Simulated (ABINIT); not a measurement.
SnS: band structure with PBE

SnS:

```
CELL_PARAMETERS angstrom
4.03301 0.00000 0.00000
-2.01651 3.49269 0.00000
0.00000 0.00000 7.23942
ATOMIC_POSITIONS crystal
Sn 0.00000 0.00000 0.00000
Sn 0.00000 0.00000 0.50000
S 0.33333 0.66667 0.25000
S 0.66667 0.33333 0.75000
```

The cell was built by a generator and needn't be a form met in nature.

The cell isn't the ideal one: cell taken from the last step of an earlier PBE relaxation by this program, which needn't have reached its minimum.

```
Program                                         : ABINIT 10.8.3 (patched build)
Task                                            : band structure
Functional                                      : PBE
Potentials or basis                             : JTH PAW PBE v2.0
Cutoff                                          : 544 eV
k mesh                                          : 8 × 8 × 4
Occupations                                     : fermi-dirac, width 0.05 eV
Spin                                            : no spin polarisation
Fine-grid cutoff                                : 1088.46 eV
Exchange and correlation inside the PAW spheres : full angular mesh (pawxcdev 0, this build's default; the released program takes 1)
```

| Item | Value |
| --- | --- |
| Band gap on the k mesh | none (metal or under the smearing width) |
| Valence electrons inside the program's atomic spheres | Sn 11.74; S 3.50 |

Levels at the corners of the path, in eV from the Fermi level:
```
point  band 17  band 18  band 19  band 20  band 21  band 22  band 23  band 24
    Γ    -2.53    -2.23    -2.23    -0.22     0.76     2.71     2.71     3.00
    M    -3.72    -2.42    -2.08    -0.88    -0.27     1.27     1.96     3.30
    K    -4.37    -4.22    -4.22     0.24     2.25     2.25     2.41     2.41
    Γ    -2.53    -2.23    -2.23    -0.22     0.76     2.71     2.71     3.00
    A    -2.37    -2.37    -1.66    -1.66     2.34     2.34     2.68     2.68
    L    -3.20    -3.20    -2.95    -2.95     1.98     1.98     2.47     2.47
    H    -2.83    -2.83    -2.14    -2.14    -0.05    -0.05     3.22     3.22
    A    -2.37    -2.37    -1.66    -1.66     2.34     2.34     2.68     2.68
```

Run time: 2.5 min on 1 thread of Arm Neoverse V2, with other jobs on the host, peak memory 0.2 GiB.

Caveat: spin-orbit coupling is left out, which moves the levels of the heavy elements.
